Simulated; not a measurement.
The calculation used DFT PBE, scalar-relativistic, plane waves, PAW. Settings: cutoff 420 eV, Γ-centred meshes spaced at most about 0.3 Å⁻¹, and about 0.25 Å⁻¹ or finer for metals (2π included), Gaussian smearing. No spin polarisation.

These are static total energies at zero pressure.

Two forms of NbPS were relaxed alike.

A. Space group C2/m (No. 12), monoclinic, a = 8.739 Å, b = 3.288 Å, c = 7.645 Å, β = 118.0°. Around Nb lie 5 S at 2.54–2.75 Å, 3 P at 2.55–2.57 Å, 1 Nb at 3.04 Å and 2 Nb at 3.29 Å; around P lie 1 P at 2.30 Å, 3 Nb at 2.55–2.57 Å and 2 P at 2.69 Å; around S lie 5 Nb at 2.54–2.75 Å, 1 S at 2.82 Å and 2 S at 3.01 Å.

B. Space group Immm (No. 71), orthorhombic, a = 3.462 Å, b = 4.729 Å, c = 11.995 Å. Nb is surrounded by 4 S at 2.60–2.61 Å, 4 P at 2.60 Å and 1 Nb at 2.97 Å; P is surrounded by 1 P at 2.25 Å, 1 P at 2.48 Å and 4 Nb at 2.60 Å; S is surrounded by 4 Nb at 2.60–2.61 Å.

Question: Which form is favoured at zero pressure, and by what margin per atom?

Answer: B is lower, by 90 meV/atom. A has space group C2/m (No. 12), 16.2 Å³/atom and no gap on its mesh; B has space group Immm (No. 71), 16.4 Å³/atom and no gap. A and B both hold P–P pairs. Origin: A, invented; B, reached from a cell as deposited in COD, among other starts.

Cells relaxed within their symmetry can be saddle points.
